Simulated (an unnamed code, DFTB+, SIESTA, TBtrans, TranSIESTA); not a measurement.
# Transport through Li chain with one O atom in line (relaxed at zero bias, lead layers held), part 2 of 6

Which level of theory is enough for the transmission of Li chain with one O atom in line (relaxed at zero bias, lead layers held)? The current runs along the third cell vector; the first and last atoms are layers of the leads.

SIESTA 5.4.2, the unnamed code, TranSIESTA 5.4.2, TBtrans 5.4.2 and DFTB+ 25.1; PBE, numerical atomic orbitals (DZP), PseudoDojo norm-conserving files converted to PSML; other levels are named step by step (the session's first sound run).

So far. Step 2 (Relaxation with the leads held): The path lists 9 of the run's 10 geometries; the energy of the last one is missing from the table. From the first geometry to the last the energy changes by -0.565 eV. Step 3 (The same cell by plane waves): The transmission at the Fermi level is 0.00120.

## (4) Bulk run of the lead

This step: PBE, numerical atomic orbitals (DZP), PseudoDojo norm-conserving files converted to PSML; periodic bulk run (SIESTA 5.4.2).

System of this step: principal layer of the lead. The cell holds 3 atoms: 3 Li. Its edges and angles: a = 9.000 Å, b = 9.000 Å, c = 8.850 Å, α = 90.0°, β = 90.0°, γ = 90.0°. Vacuum lies along a and b. The structure's axis is c.

First the electrode alone: a periodic run of one principal layer, saved for the self-energies. Its Fermi level is the reference for all that follows.

Contents of ELEC.fdf:

```
SystemLabel ELEC
NumberOfAtoms 3
NumberOfSpecies 2
%block ChemicalSpeciesLabel
  1 3 Li
  2 8 O
%endblock ChemicalSpeciesLabel
LatticeConstant 1.0 Ang
%block LatticeVectors
  9.000000 0.000000 0.000000
  0.000000 9.000000 0.000000
  0.000000 0.000000 8.850000
%endblock LatticeVectors
AtomicCoordinatesFormat Ang
%block AtomicCoordinatesAndAtomicSpecies
  4.500000 4.500000 1.475000 1
  4.500000 4.500000 4.425000 1
  4.500000 4.500000 7.375000 1
%endblock AtomicCoordinatesAndAtomicSpecies
XC.Functional GGA
XC.Authors PBE
PAO.BasisSize DZP
PAO.EnergyShift 0.01 Ry
PAO.SplitNorm 0.15
Mesh.Cutoff 300 Ry
ElectronicTemperature 300 K
Spin non-polarized
MaxSCFIterations 200
SCF.MustConverge true
SCF.DM.Tolerance 0.0001
SCF.H.Tolerance 0.001 eV
SCF.Mixer.Method Pulay
SCF.Mixer.Weight 0.1
SCF.Mixer.History 10
WriteMullikenPop 1
PAO.Polarization.NonPerturbative true
%block kgrid.MonkhorstPack
  1 0 0 0.0
  0 1 0 0.0
  0 0 34 0.0
%endblock kgrid.MonkhorstPack
Diag.ParallelOverK true
TS.HS.Save true
TS.DE.Save true
```

Started as:

```console
$ OMP_NUM_THREADS=1 mpirun -n 2 siesta ELEC.fdf > dzp.lead.out
```

The log of the run:

```text
[set-up: chosen lines alone; mixer, timer, moment and ruler lines and repeats of a warning are left out throughout]
                           *  WELCOME TO SIESTA  *
reinit: Reading from file ELEC.fdf
reinit: System Label: ELEC
Semicore shell(s) with  2 electrons included in the valence for Li
%block PAO.Basis                 # Define Basis set
# WARNING: This information might be incomplete!
Li                    3                    # Species label, number of l-shells
 n=1   0   1                         # n, l, Nzeta
   2.447
   1.000
 n=2   0   2                         # n, l, Nzeta
   8.986      6.783
   1.000      1.000
 n=2   1   1                         # n, l, Nzeta
   8.986
   1.000
O                     3                    # Species label, number of l-shells
 n=2   0   2                         # n, l, Nzeta
   3.532      2.299
   1.000      1.000
 n=2   1   2                         # n, l, Nzeta
   4.300      2.782
   1.000      1.000
 n=3   2   1                         # n, l, Nzeta
   4.300
   1.000
%endblock PAO.Basis
siesta: System type = bulk
initatomlists: Number of atoms, orbitals, and projectors:      3    18    24
redata: Spin configuration                          = none
redata: Mesh Cutoff                                 =   300.0000 Ry
redata: Max. number of SCF Iter                     =      200
Total number of electrons:     9.000000
siesta: k-grid: Number of k-points = 18
Attempting to read DM from file... Failed...
InitMesh: MESH = 96 x 96 x 96 = 884736
InitMesh: Mesh cutoff (required, used) =   300.000   314.456 Ry
[...]
iscf     Eharris(eV)        E_KS(eV)     FreeEng(eV)     dDmax    Ef(eV) dHmax(eV)
   scf:    1     -584.831377     -584.169948     -584.174345  0.687006 -3.631096  0.325367
   scf:    2     -584.170053     -584.170001     -584.174397  0.000983 -3.605451  0.290753
   scf:    3     -584.170430     -584.170219     -584.174610  0.008578 -3.385105  0.006179
   scf:    4     -584.170216     -584.170217     -584.174611  0.000112 -3.385257  0.001193
   scf:    5     -584.170218     -584.170218     -584.174611  0.000023 -3.384618  0.000297
SCF Convergence by DM+H criterion
max |DM_out - DM_in|         :     0.0000228470
max |H_out - H_in|      (eV) :     0.0002968947
SCF cycle converged after 5 iterations
[...]
siesta: E_KS(eV) =             -584.1702
[...]
Max    0.000000    constrained
[...]
siesta: Final energy (eV):
siesta:  Band Struct. =    -320.157019
siesta:       Kinetic =     422.618646
siesta:       Hartree =     266.096649
siesta:         Edftu =       0.000000
siesta:       Eso     =       0.000000
siesta:    Ext. field =       0.000000
siesta:         Exch. =    -125.861397
siesta:         Corr. =      -6.284397
siesta:     Bulk bias =       0.000000
siesta:   Exch.-corr. =    -132.145794
siesta:  Ion-electron =   -1105.179674
siesta:       Ion-ion =     -35.560045
siesta:       Ekinion =       0.000000
siesta: D3 dispersion =       0.000000
siesta:         Total =    -584.170218
siesta:         Fermi =      -3.384618
[...]
WARNING: BASIS_ENTHALPY and BASIS_HARRIS_ENTHALPY files are deprecated. They will be removed in future releases.
[...]
Mulliken Atomic Populations:
Atom #   charge [q] valence [e]  Species
     1    -0.000000    3.000000  Li
     2     0.000000    3.000000  Li
     3     0.000000    3.000000  Li
--------------------
 Total    -0.000000
[...]
Job completed
Job completed
```

Hardware: 2 MPI ranks of Intel Xeon Platinum 8375C at 2.90GHz (Ice Lake), shared host.

This step gave:

```yaml
free_energy: -584.1746 eV
fermi_energy: -3.385 eV
orbitals: 18
largest_coupling_past_the_next_principal_layer: 0 eV
```

SIESTA lists orbital radii in bohr. The longest on the lead's atoms, 8.99 bohr, is 4.76 Å, so two such orbitals overlap up to 9.51 Å; the nearest atoms of layers two apart are 11.80 Å apart. The projectors of the pseudopotentials let the Hamiltonian reach a little farther than the overlap.

The open system couples each principal layer to its neighbours alone. The stored Hamiltonian has no element past the next layer.

## (5) The junction at zero bias, case PBE, DZP

This step: PBE, numerical atomic orbitals (DZP), PseudoDojo norm-conserving files converted to PSML; open system by non-equilibrium Green functions (TranSIESTA 5.4.2).

System of this step: Li chain with one O atom in line as built, then relaxed. The cell holds 11 atoms: 10 Li and 1 O. Its edges and angles: a = 9.000 Å, b = 9.000 Å, c = 30.277 Å, α = 90.0°, β = 90.0°, γ = 90.0°. Regions: left electrode layer, 3 atoms (3 Li); scattering region, 5 atoms (4 Li and 1 O); right electrode layer, 3 atoms (3 Li). Vacuum lies along a and b. The structure's axis is c.

The scattering region is made self-consistent with the leads attached; the density comes from a contour in the complex plane, and the charge is free to flow in or out.

Contents of DEV.fdf:

```
SystemLabel DEV
NumberOfAtoms 11
NumberOfSpecies 2
%block ChemicalSpeciesLabel
  1 3 Li
  2 8 O
%endblock ChemicalSpeciesLabel
LatticeConstant 1.0 Ang
%block LatticeVectors
  9.000000 0.000000 0.000000
  0.000000 9.000000 0.000000
  0.000000 0.000000 30.277200
%endblock LatticeVectors
AtomicCoordinatesFormat Ang
%block AtomicCoordinatesAndAtomicSpecies
  4.500000 4.500000 1.475000 1
  4.500000 4.500000 4.425000 1
  4.500000 4.500000 7.375000 1
  4.500000 4.500000 10.205235 1
  4.500000 4.500000 13.491966 1
  4.500000 4.500000 15.138601 2
  4.500000 4.500000 16.785237 1
  4.500000 4.500000 20.071964 1
  4.500000 4.500000 22.902200 1
  4.500000 4.500000 25.852200 1
  4.500000 4.500000 28.802200 1
%endblock AtomicCoordinatesAndAtomicSpecies
XC.Functional GGA
XC.Authors PBE
PAO.BasisSize DZP
PAO.EnergyShift 0.01 Ry
PAO.SplitNorm 0.15
Mesh.Cutoff 300 Ry
ElectronicTemperature 300 K
Spin non-polarized
MaxSCFIterations 200
SCF.MustConverge true
SCF.DM.Tolerance 0.002
SCF.H.Tolerance 0.03 eV
TS.SCF.DM.Tolerance 0.0001
TS.SCF.H.Tolerance 2.205e-04 Ry
SCF.Mixer.Method Pulay
SCF.Mixer.Weight 0.1
SCF.Mixer.History 10
WriteMullikenPop 1
PAO.Polarization.NonPerturbative true
%block kgrid.MonkhorstPack
  1 0 0 0.0
  0 1 0 0.0
  0 0 5 0.0
%endblock kgrid.MonkhorstPack
%block TS.Elecs
  Left
  Right
%endblock TS.Elecs
%block TS.Elec.Left
  HS ELEC.TSHS
  DM-init bulk
  chemical-potential Left
  semi-inf-direction -A3
  electrode-position 1
  bulk true
  Eta 0.0001 eV
  Out-of-core true
  tbt.Out-of-core false
%endblock TS.Elec.Left
%block TS.Elec.Right
  HS ELEC.TSHS
  DM-init bulk
  chemical-potential Right
  semi-inf-direction +A3
  electrode-position end -1
  bulk true
  Eta 0.0001 eV
  Out-of-core true
  tbt.Out-of-core false
%endblock TS.Elec.Right
%block TS.ChemPots
  Left
  Right
%endblock TS.ChemPots
%block TS.ChemPot.Left
  mu V/2
  contour.eq
    begin
      C-Left
      T-Left
    end
%endblock TS.ChemPot.Left
%block TS.Contour.C-Left
  part circle
  from -70.0 eV + V/2 to -10 kT + V/2
  points 40
  method g-legendre
%endblock TS.Contour.C-Left
%block TS.Contour.T-Left
  part tail
  from prev to inf
  points 10
  method g-fermi
%endblock TS.Contour.T-Left
%block TS.ChemPot.Right
  mu -V/2
  contour.eq
    begin
      C-Right
      T-Right
    end
%endblock TS.ChemPot.Right
%block TS.Contour.C-Right
  part circle
  from -70.0 eV - V/2 to -10 kT - V/2
  points 40
  method g-legendre
%endblock TS.Contour.C-Right
%block TS.Contour.T-Right
  part tail
  from prev to inf
  points 10
  method g-fermi
%endblock TS.Contour.T-Right
TS.Elecs.Neglect.Principal true
TS.Contours.Eq.Pole 2.5 eV
%block TS.Contours.nEq
  neq
%endblock TS.Contours.nEq
%block TS.Contour.nEq.neq
  part line
  from -|V|/2 - 5 kT to |V|/2 + 5 kT
  delta 0.02 eV
  method mid-rule
%endblock TS.Contour.nEq.neq
SaveElectrostaticPotential true
DM.UseSaveDM true
SolutionMethod transiesta
TS.Voltage 0 eV
TS.SCF.dQ.Converge false
TS.Contours.nEq.Eta 0.005 eV
```

Started as:

```console
$ OMP_NUM_THREADS=1 mpirun -n 2 siesta DEV.fdf > dzp.scf0.out
```

The log of the run:

```text
[set-up: chosen lines alone; mixer, timer, moment and ruler lines and repeats of a warning are left out throughout]
                           *  WELCOME TO SIESTA  *
reinit: Reading from file DEV.fdf
reinit: System Label: DEV
Semicore shell(s) with  2 electrons included in the valence for Li
# WARNING: This information might be incomplete!
siesta: System type = bulk
initatomlists: Number of atoms, orbitals, and projectors:     11    73    93
redata: Spin configuration                          = none
redata: Mesh Cutoff                                 =   300.0000 Ry
redata: Max. number of SCF Iter                     =      200
Total number of electrons:    36.000000
siesta: k-grid: Number of k-points = 3
ts: Voltage                                         =    0.0000 Volts
ts: Electronic temperature                          =  300.000000 K
ts: Solution method                                 =    BTD
ts:           >> Electrodes <<
ts: >> Left
ts:   Semi-infinite direction for electrode         = negative wrt. E3
ts:   Chemical shift                                =    0.000000 eV
ts:   Electronic temperature                        =  300.000000 K
ts:   Bulk H, S in electrode region                 =    T
ts: >> Right
ts:   Semi-infinite direction for electrode         = positive wrt. E3
ts:   Chemical shift                                =    0.000000 eV
ts:   Electronic temperature                        =  300.000000 K
ts:   Bulk H, S in electrode region                 =    T
ts:            >> Residual contour <<
ts:    Number of poles                              =   16
ts:          >> Equilibrium contour <<
 Left principal cell is perfect!
 Right principal cell is perfect!
Attempting to read DM, EDM from TSDE file... Failed...
Attempting to read DM from file... Failed...
transiesta: Initialization run using siesta
InitMesh: MESH = 96 x 96 x 320 = 2949120
InitMesh: Mesh cutoff (required, used) =   300.000   308.724 Ry
[...]
iscf     Eharris(eV)        E_KS(eV)     FreeEng(eV)     dDmax    Ef(eV) dHmax(eV)
   scf:    1    -2370.183225    -2387.819717    -2387.822444  0.870660 -3.707389 29.040545
   scf:    2    -2395.257777    -2392.068748    -2392.070609  0.165304 -3.544942 18.127267
   scf:    3    -2398.706161    -2396.575951    -2396.578133  0.167601 -3.623986  8.292890
   scf:    4    -2391.213145    -2395.720774    -2395.769971  0.354782 -3.423092  9.360912
   scf:    5    -2383.917104    -2393.900894    -2393.903534  0.311225 -3.590935 17.204962
   scf:    6    -2396.459136    -2395.249647    -2395.252489  0.044790 -3.532091 13.271649
   scf:    7    -2393.198275    -2394.279517    -2394.282282  0.046564 -3.521618 15.536120
   scf:    8    -2392.893975    -2396.525784    -2396.587209  0.396762 -3.310242  6.725536
   scf:    9    -2397.344469    -2396.986116    -2397.037547  0.046812 -3.314610  4.195169
   scf:   10    -2396.007002    -2397.037490    -2397.040770  0.197332 -3.422693  4.501661
   scf:   11    -2397.198316    -2397.122046    -2397.125256  0.007379 -3.413525  3.651901
   scf:   12    -2396.770155    -2396.964979    -2396.967962  0.022556 -3.409358  5.210413
   scf:   13    -2397.036431    -2397.001154    -2397.004086  0.005844 -3.407217  4.914842
   scf:   14    -2396.966718    -2396.984043    -2396.986996  0.003582 -3.408434  5.059282
   scf:   15    -2396.964776    -2396.974439    -2396.977398  0.001977 -3.408822  5.139082
   scf:   16    -2397.195041    -2397.090208    -2397.093198  0.026557 -3.402481  4.079003
   scf:   17    -2397.172146    -2397.132195    -2397.135832  0.012432 -3.394917  3.633267
   scf:   18    -2397.084919    -2397.108888    -2397.112038  0.007092 -3.400001  3.882516
   scf:   19    -2397.137187    -2397.123157    -2397.126558  0.004419 -3.397696  3.729778
   scf:   20    -2296.293131    -2365.111114    -2365.195089  1.057122 -2.903436 45.172662
   scf:   21    -2407.250248    -2391.454761    -2391.548389  0.556539 -3.250741 19.071854
   scf:   22    -2394.994232    -2397.147852    -2397.152023  0.493308 -3.390520  3.461329
   scf:   23    -2397.237916    -2397.194835    -2397.201869  0.013815 -3.372555  2.902879
   scf:   24    -2397.163970    -2397.179639    -2397.185530  0.004626 -3.378704  3.092592
[... further lines left out ...]
ts-q:    17.590     8.485     0.545     8.485     0.545  0.165E+00
ts-scf:    5    -2481.820216    -2482.040687    -2482.040687  0.012611 -3.322031  1.142882
ts-q:    17.494     8.485     0.547     8.485     0.547  0.738E-01
ts-scf:    6    -2481.231770    -2481.667814    -2481.667814  0.049119 -3.322031  1.021207
ts-q:    17.525     8.485     0.543     8.485     0.543  0.965E-01
ts-scf:    7    -2481.784730    -2481.744229    -2481.744229  0.031885 -3.322031  0.300534
ts-q:    17.558     8.485     0.544     8.485     0.544  0.132E+00
ts-scf:    8    -2481.995657    -2481.876964    -2481.876964  0.008729 -3.322031  0.733359
ts-q:    17.556     8.485     0.545     8.485     0.545  0.132E+00
ts-scf:    9    -2481.902292    -2481.889731    -2481.889731  0.001210 -3.322031  0.670978
ts-q:    17.545     8.485     0.546     8.485     0.546  0.122E+00
ts-scf:   10    -2481.831799    -2481.860465    -2481.860465  0.008476 -3.322031  0.311813
ts-q:    17.546     8.485     0.546     8.485     0.546  0.123E+00
ts-scf:   11    -2481.862245    -2481.861392    -2481.861392  0.000139 -3.322031  0.317920
ts-q:    17.522     8.485     0.546     8.485     0.546  0.995E-01
ts-scf:   12    -2481.696077    -2481.778927    -2481.778927  0.013311 -3.322031  0.253865
ts-q:    17.534     8.485     0.546     8.485     0.546  0.111E+00
ts-scf:   13    -2481.861982    -2481.822330    -2481.822330  0.005661 -3.322031  0.002647
ts-q:    17.533     8.485     0.546     8.485     0.546  0.111E+00
ts-scf:   14    -2481.820639    -2481.821460    -2481.821460  0.000069 -3.322031  0.006044
ts-q:    17.534     8.485     0.546     8.485     0.546  0.111E+00
ts-scf:   15    -2481.823206    -2481.822362    -2481.822362  0.000125 -3.322031  0.000761
mix: Pulay -- inversion failed, > SVD [rank/size] 5 / 9
ts-q:    17.534     8.485     0.546     8.485     0.546  0.111E+00
ts-scf:   16    -2481.822622    -2481.822496    -2481.822496  0.000017 -3.322031  0.000014
SCF Convergence by DM+H criterion
max |DM_out - DM_in|         :     0.0000174108
max |H_out - H_in|      (eV) :     0.0000142804
     Q(TS) - Q(dev)          :     0.1111890647
SCF cycle converged after 16 iterations
[...]
siesta: E_KS(eV) =            -2397.2960
[...]
Max    0.090417    constrained
[...]
Max    0.090417    constrained
[...]
transiesta: Charge distribution, target =     36.00000
Total charge                  [Q]  :     36.11119
Device                        [D]  :     17.53362
Left                          [E1] :     8.48522
Left                 / device [C1] :     0.54617
Right                         [E2] :     8.48522
Right                / device [C2] :     0.54617
Other                         [O]  :      0.51478
Excess charge                [dQ]  :  1.11189E-01
[...]
siesta: Final energy (eV):
siesta:  Band Struct. =   -1105.534914
siesta:       Kinetic =    1711.272500
siesta:       Hartree =    1433.341567
siesta:         Edftu =       0.000000
siesta:       Eso     =       0.000000
siesta:    Ext. field =       0.000000
siesta:         Exch. =    -529.170629
siesta:         Corr. =     -27.853574
siesta:     Bulk bias =       0.000000
siesta:   Exch.-corr. =    -557.024203
siesta:  Ion-electron =   -4986.949562
siesta:       Ion-ion =       2.063668
siesta:       Ekinion =       0.000000
siesta: D3 dispersion =       0.000000
siesta:         Total =   -2397.296029
ts:         E-dN  =       0.000000
ts:     Band Stru =    -468.816282
ts:       Kinetic =     866.569369
ts:      Ion-elec =   -4226.772898
ts:         Total =   -2481.822496
siesta:         Fermi =      -3.322031
siesta: Atomic forces (eV/Ang):
siesta:      1    0.000000    0.000000   -0.013697
siesta:      2    0.000000    0.000000   -0.016217
siesta:      3    0.000000    0.000000    0.077009
siesta:      4    0.000000    0.000000   -0.090416
siesta:      5    0.000000    0.000000    0.062930
siesta:      6    0.000000    0.000000    0.000015
siesta:      7    0.000000    0.000000   -0.062946
siesta:      8    0.000000    0.000000    0.090417
siesta:      9    0.000000    0.000000   -0.077009
siesta:     10    0.000000    0.000000    0.016218
siesta:     11    0.000000    0.000000    0.013697
siesta: ----------------------------------------
siesta:    Tot    0.000000    0.000000    0.000001
[...]
WARNING: BASIS_ENTHALPY and BASIS_HARRIS_ENTHALPY files are deprecated. They will be removed in future releases.
[...]
Mulliken Atomic Populations:
Atom #   charge [q] valence [e]  Species
     1    -0.000000    3.000000  Li
     2    -0.001847    3.001847  Li
     3    -0.013852    3.013852  Li
     4     0.075577    2.924423  Li
     5     0.201093    2.798907  Li
     6    -0.633131    6.633131  O
     7     0.201092    2.798908  Li
     8     0.075577    2.924423  Li
     9    -0.013852    3.013852  Li
    10    -0.001847    3.001847  Li
    11    -0.000000    3.000000  Li
--------------------
 Total    -0.111189
dhscf: Vacuum level (max, mean) =    0.741379    0.118394 eV
[...]
Job completed
Job completed
```

Numbers from this step:

```yaml
orbitals: 73
excess_charge_of_the_open_region: 0.111 e
```

The open region is not held to a fixed charge; it ends 0.11 electron over neutrality, which is much: levels can be shifted.

(Continued in part 3 of 6.)

[Logs are printed without paths, hosts, clocks, repeated set-up lines and the standing remarks that a program may print on its own settings, such as how far it seeks lower states.]

[Hosts, paths, dates, database ids (printed as entryN), source tags and the programs' standing remarks are cut or masked in the printed files.]

[The hand estimate by Mott's formula is printed only where it lies within 25 % of the full integral.]
